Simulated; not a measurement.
# HfS2: the band gap up the ladder of functionals

One table from this session's results is given with a row withheld; the runs are named, their logs left out.

Code: an electronic-structure code. PAW datasets, plane waves. Computed at 0 K without zero-point motion; spin polarisation is off.

## The system as given

The cell was relaxed beforehand with r2SCAN+rVV10.

Space group P-3m1 (No. 164), trigonal; a = 3.630 Å, c = 5.878 Å in the conventional setting, 22.36 Å³ an atom. Hf has 6 S at 2.54 Å; S has 3 Hf at 2.54 Å.

As a file:

```cif
data_structure
_symmetry_space_group_name_H-M 'P-3m1'
_symmetry_Int_Tables_number 164
_cell_length_a 3.6303
_cell_length_b 3.6303
_cell_length_c 5.8784
_cell_angle_alpha 90.000
_cell_angle_beta 90.000
_cell_angle_gamma 120.000
_cell_volume 67.09
loop_
_atom_site_label
_atom_site_type_symbol
_atom_site_symmetry_multiplicity
_atom_site_Wyckoff_symbol
_atom_site_fract_x
_atom_site_fract_y
_atom_site_fract_z
_atom_site_occupancy
Hf1 Hf 1 a 0.00000 0.00000 0.00000 1
S1 S 2 d 0.33333 0.66667 0.24463 1
```

Set-up of the first run:

input.yaml

```yaml
crystal:
  lattice:
    - [3.6302959568, 0.0, 0.0]
    - [-1.8151479784, 3.1439285218, 0.0]
    - [0.0, 0.0, 5.8783581437]
  atoms:
    - { symbol: Hf, position: [0.0, 0.0, 0.0] }
    - { symbol: S, position: [0.3333333333, 0.6666666667, 0.2446279716] }
    - { symbol: S, position: [0.6666666667, 0.3333333333, 0.7553720284] }
kpoints:
  mp_grid: { grid: [12, 12, 4] }
  band_path:
    path:
      - [[0.0, 0.0, 0.0], [0.5, 6.646580554817e-18, 3.410455781758e-33], [0.3333333333333, 0.3333333333333, 5.7318552966e-33], [0.0, 0.0, 0.0], [3.947489833456e-51, 3.324658152219e-50, 0.5], [0.5, 6.646580554817e-18, 0.5], [0.3333333333333, 0.3333333333333, 0.5], [3.947489833456e-51, 3.324658152219e-50, 0.5]]
      - [[0.5, 6.646580554817e-18, 0.5], [0.5, 6.646580554817e-18, 3.410455781758e-33]]
      - [[0.3333333333333, 0.3333333333333, 0.5], [0.3333333333333, 0.3333333333333, 5.7318552966e-33]]
    npoints: 10
hamiltonian:
  xc: pbe
scf:
  occupations: { method: fermi_dirac, width: 0.02 }
  n_extra_bands: 4
output:
  forces: true
  stress: true
  eigenvalues: true
```

The run is started by

```
$ dft run input.yaml --threads 2 --pin off --max-ram 2211MiB --backend cpu --events-out ev --progress --plain --runs-dir out
```

Steps of the session up to this table: PBE bands along the symmetry lines; r2SCAN; HSE06; PBE+SOC; G0W0 on PBE; PBE0 at the same geometry.

One of the session's tables, all rows but one given; the rest of the session is left out.

| level | gap (eV) |
| --- | --- |
| PBE | 1.03 |
| r2SCAN | 1.34 |
| HSE06 | 1.85 |
| PBE+SOC | 1.02 |
| G0W0@PBE (200 empty bands) | ? |
| PBE0 | 2.54 |

Q: Estimate the row for G0W0@PBE (200 empty bands) from the others.

As computed: gap (eV): 1.90. In the column «gap (eV)» it lies between HSE06 (1.85) and PBE0 (2.54).

Meshes: PBE 12×12×4, r2SCAN 12×12×4, HSE06 6×6×4, PBE+SOC 12×12×4, PBE0 6×6×4

Caveats from the session: Warnings in the runs' records: stress scf threshold loose, stress exchange threshold loose.

Cost: 6 timed runs behind this (inputs of 3 atoms) needed 4.3 to 99 s of wall time each (median 57 s), on 2 threads (processor not recorded). Among them: PBE band structure, 4.3 s; r2SCAN single point, 8.9 s; PBE0 single point, 97 s; HSE06 single point, 99 s. The times give a sense of scale, and aren't a controlled comparison. The program was a development build.
